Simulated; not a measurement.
All numbers below come from an electronic-structure code, DFT PBE, scalar-relativistic, plane waves, PAW. Cutoff 420 eV, Γ-centred meshes of about 0.25 Å⁻¹ or finer for metals and 0.3 Å⁻¹ for insulators (2π included), Gaussian smearing. No spin polarisation.

Temperature and zero-point effects are left out.

Two relaxed structures of In3AuF3:

1.

```cif
data_structure
_symmetry_space_group_name_H-M 'I-4m2'
_symmetry_Int_Tables_number 119
_cell_length_a 4.5947
_cell_length_b 4.5947
_cell_length_c 14.8515
_cell_angle_alpha 90.000
_cell_angle_beta 90.000
_cell_angle_gamma 90.000
_cell_volume 313.53
loop_
_atom_site_label
_atom_site_type_symbol
_atom_site_symmetry_multiplicity
_atom_site_Wyckoff_symbol
_atom_site_fract_x
_atom_site_fract_y
_atom_site_fract_z
_atom_site_occupancy
In1 In 2 a 0.00000 0.00000 0.00000 1
In2 In 4 e 0.00000 0.00000 0.35031 1
Au1 Au 2 c 0.00000 0.50000 0.25000 1
F1 F 4 f 0.50000 0.00000 0.10666 1
F2 F 2 b 0.50000 0.50000 0.00000 1
```

2.

```cif
data_structure
_symmetry_space_group_name_H-M 'Pmmm'
_symmetry_Int_Tables_number 47
_cell_length_a 4.3269
_cell_length_b 4.5782
_cell_length_c 7.9308
_cell_angle_alpha 90.000
_cell_angle_beta 90.000
_cell_angle_gamma 90.000
_cell_volume 157.10
loop_
_atom_site_label
_atom_site_type_symbol
_atom_site_symmetry_multiplicity
_atom_site_Wyckoff_symbol
_atom_site_fract_x
_atom_site_fract_y
_atom_site_fract_z
_atom_site_occupancy
In1 In 2 t 0.50000 0.50000 0.28617 1
In2 In 1 a 0.00000 0.00000 0.00000 1
Au1 Au 1 g 0.00000 0.50000 0.50000 1
F1 F 1 f 0.50000 0.50000 0.00000 1
F2 F 2 s 0.50000 0.00000 0.21838 1
```

Task: Which form is favoured at zero pressure, and by what margin per atom?

Result: Cell 2 is lower, by 13 meV/atom. Cell 1 has space group I-4m2 (No. 119), 22.4 Å³/atom and no gap on its mesh; cell 2 has space group Pmmm (No. 47), 22.4 Å³/atom and no gap. Counting F atoms around Au and In (those within 1.25 times the shortest such distance or 1.15 times the sum of covalent radii; a plus sign parts nearer from farther groups; the shortest distance is added where it is long for a bond; a slash parts the counts of unlike sites), cell 1 and cell 2 both have In 3/4+4 from 2.8 Å, Au 8+4 from 3.9 Å. Both come from trial cells of a structure search, whose lowest cell (Cm, 23.1 Å³/atom) lies 132 meV/atom below the lower of the two.

For metals, differences of a few meV/atom aren't resolved. These runs have no spin–orbit coupling, which can matter for Au. In I-4m2, Pmmm an odd number of electrons in the primitive cell allows no gap without spin; a larger cell or a magnetic state could open one. Trial moments fell under 0.15 μB along the way in I-4m2 and Pmmm; another start might hold them. Cells relaxed within their symmetry can be saddle points. Some types were kept out of the candidates beforehand, so the set may lack a known form.

Wall time of the runs with 7 atoms in the input, where recorded: PBE single point (4 runs), 32 to 90 s each; PBE cell relaxation (3 runs), 7.4 to 11 min each. They ran on one thread of Arm Neoverse V1. Launch command: `dft run input.yaml --threads 1 --pin off --max-ram 2560MiB --backend cpu --events-out ev --progress --plain --runs-dir out`. This isn't a like-for-like benchmark. The hosts were shared, and the program was a development build.
